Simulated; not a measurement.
## Phases of TlI at 8.3 GPa

Structure types of TlI are relaxed in primitive cells with their symmetry kept at 8.3 GPa, on PAW files; LAPW relaxes the small cells further and takes the PAW cell for the others (marked *). The enthalpy is E + pV at zero temperature, without zero-point motion. Only the types listed were tried, and differences under about 5 meV/atom are mesh noise. Not among the end structures: rocksalt, which may lie lower.

Computed with an electronic-structure code; functional LDA, scalar-relativistic. Settings: Fermi–Dirac smearing of 0.08 eV, no spin polarisation. Methods: LAPW: all electrons, basis error target 0.5 meV/atom; PAW: frozen-core files, cutoff 420 eV.

k meshes: CsCl 12×12×12, zincblende 11×11×11, wurtzite 9×9×5, WC 12×12×11.

Spin–orbit coupling is left out, which matters for the heavy atoms. The PAW files were made under PBE.

Task: Which type is lowest in enthalpy, and by how much?

Result: CsCl, 150 meV/atom below distorted WC. The whole table:

```
start type               ends as          a, b, c (Å)  V (Å³/atom)  H − H(lowest), LAPW (meV/atom)  same, PAW
      CsCl           CsCl, Pm-3m  3.820, 3.820, 3.820        27.86                             0.0        0.0
zincblende     zincblende, F-43m  6.844, 6.844, 6.844        40.07                           974.8      974.6
 wurtzite*  flat h-MgO, P6_3/mmc  5.212, 5.212, 6.227        36.62                           647.4      647.3
        WC   distorted WC, P-6m2  3.827, 3.827, 4.549        28.85                           149.9      150.1
```

Task: Split the lead of CsCl over distorted WC into energy and pV.

Result: For distorted WC less CsCl: ΔE = +98.8 meV/atom, and p·ΔV = 8.3 GPa × +0.9874 Å³ × 6.242 meV/(GPa·Å³) = +51.2 meV/atom, together 150.0 meV/atom. CsCl wins on both counts.

Timing: 8 timed runs behind this (inputs of 2 to 4 atoms) took 12 s to 2.3 min of wall time each (median 42 s), on 2 threads of Arm Neoverse V2. Launch command: `dft run input.yaml --threads 2 --pin off --max-ram 5120MiB --backend cpu --events-out ev --progress --plain --runs-dir out`. The hosts were shared, and the program was a development build.
